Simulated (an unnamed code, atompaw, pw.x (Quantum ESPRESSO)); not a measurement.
## What a changed setting does to a pw.x run (bcc Ta)

Potential: PAW, atompaw 4.2.0.5, PBE; core [Kr] 4d10 4f14, reference 5s2 5p6 5d3 6s2 6p0; waves: 5s (bound): rc 1.40 bohr; 6s (bound): rc 1.95 bohr; 5p (bound): rc 2.20 bohr; 6p (bound, empty): rc 2.90 bohr; 5d (bound): rc 2.90 bohr; 5d channel at -0.15 Ry: rc 2.90 bohr; local part: troulliermartins scheme with l = 3 at 0 Ry, radius 2.35 bohr; core correction: smooth core density matched at 2.35 bohr; augmentation: sinc compensation charge, radius 2.80 bohr; PAW radius 2.90 bohr; waves and projectors: custom rrkj vanderbiltortho.

The reference run (k-mesh 14³, cutoffs 50/500 Ry, Fermi–Dirac 0.01 Ry, mixing_beta 0.4, conv_thr 1e-9, no spin) gives 1.47 GPa at 18.192 Å³/atom, where all-electron LAPW gives 1.22 GPa. This run, with its own iteration cap, changes electron_maxstep to 2, a wrong or extreme entry chosen on purpose.

```
&control
  calculation='scf', prefix='x', pseudo_dir='./', outdir='./tmp', tstress=.true., disk_io='none'
/
&system
  ibrav=0, nat=1, ntyp=1, ecutwfc=50, ecutrho=500, nbnd=14,
  occupations='smearing', smearing='fd', degauss=0.01
/
&electrons
  conv_thr=1e-09, mixing_beta=0.4, electron_maxstep=2
/
ATOMIC_SPECIES
Ta 1.0 Ta.UPF
CELL_PARAMETERS angstrom
  -1.65681297 1.65681297 1.65681297
  1.65681297 -1.65681297 1.65681297
  1.65681297 1.65681297 -1.65681297
ATOMIC_POSITIONS crystal
Ta 0.0000 0.0000 0.0000
K_POINTS automatic
14 14 14 0 0 0
```

```bash
pw.x < Ta.scf.in > Ta.scf.out
```

Task: How does the run end?

Result: It does not reach self-consistency within its iteration cap.

```
Message from routine setup:
     using ibrav=0 with symmetry is DISCOURAGED, use correct ibrav instead
     lattice parameter (alat)  =       5.4229  a.u.
     unit-cell volume          =     122.7657 (a.u.)^3
     number of electrons       =        13.00
     number of Kohn-Sham states=           14
     kinetic-energy cutoff     =      50.0000  Ry
     charge density cutoff     =     500.0000  Ry
     scf convergence threshold =      1.0E-09
     Exchange-correlation= SLA PW PBX PBC
     number of k points=   104  Fermi-Dirac smearing, width (Ry)=  0.0100
     iteration #  1     ecut=    50.00 Ry     beta= 0.40
     total energy              =    -727.14174916 Ry
     estimated scf accuracy    <       0.13593214 Ry
     iteration #  2     ecut=    50.00 Ry     beta= 0.40
     total energy              =    -727.14367007 Ry
     estimated scf accuracy    <       0.01632140 Ry
     convergence NOT achieved after   2 iterations: stopping
     Message from routine punch:
     Nothing written, as per user request (disk_io='none')
```

The run took about 6.9 s on one core of a shared host (Intel(R) Xeon(R) Platinum 8259CL CPU @ 2.50GHz, 96 threads, 755 GiB, load 35).

Quantum ESPRESSO was version 7.5.
